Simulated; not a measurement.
The elements of this relaxed trial crystal are hidden behind letters.

```
lattice vectors (Å)
   4.4843   -4.5531    0.0000
   4.4843    4.5531    0.0000
   0.0000    0.0000    4.1353
fractional positions
X 0.5000 0.5000 0.5000
Z 0.7611 0.7611 0.5000
Z 0.2389 0.2389 0.5000
Z 0.3304 0.6696 0.0000
Z 0.6696 0.3304 0.0000
Q 0.0000 0.0000 0.0000
```

Theory: DFT PBE, scalar-relativistic, plane waves, PAW. Cutoff 420 eV, Γ-centred 6×6×8 mesh (6-atom cell), Gaussian smearing of 0.10 eV, no spin polarisation.

* Space group: Cmmm (No. 65)
* Conventional cell: a = 8.969 Å, b = 9.106 Å, c = 4.135 Å
* Volume per atom: 28.14 Å³
* Density: 5.77 g/cm³
* Energy over the elements: +0.19 eV/atom
* Gap on the 6×6×8 mesh of the 6-atom cell: 0 eV (a metal)

Energies are uncorrected and count from the elements' standard states at the same level.

Problem. X is an s-block element of period 2, Z is a d-block element of period 5 and Q is a p-block element of period 5. Which elements are they?

Solution. X = Be, Z = Cd, Q = Te, so the formula is BeCd4Te. Density times volume gives a mean mass of 5.77 × 28.14/1.6605 = 97.8 u per atom, and this set has 97.7 u. Be has 2 Cd at 2.34 Å and 4 Cd at 2.58 Å; around Cd on a site of symmetry 2mm lie 1 Be at 2.34 Å and 2 Te at 2.98 Å; Te has 6 Cd at 2.98–3.01 Å; 1 more site not described. Other sets within the hints have nearly the same mass, so mass alone doesn't settle it; this one was computed.

Spin–orbit coupling, which can matter for Te, is left out. Symmetry constrained the relaxation, so the result can be a saddle point. Another cell of the same search, in P4/nmm, lies 170 meV/atom lower, so this cell isn't the stable form at this level.

Timing: 3 of the runs behind this (PBE cell relaxation; inputs of 6 to 12 atoms) took 19 s to 5.1 min of wall time each, on one thread of Intel Xeon 6975P-C (Granite Rapids). Launch command: `dft run input.yaml --threads 1 --pin off --max-ram 2560MiB --backend cpu --events-out ev --progress --plain --runs-dir out`. The hosts were shared with other jobs. The program was a development build.
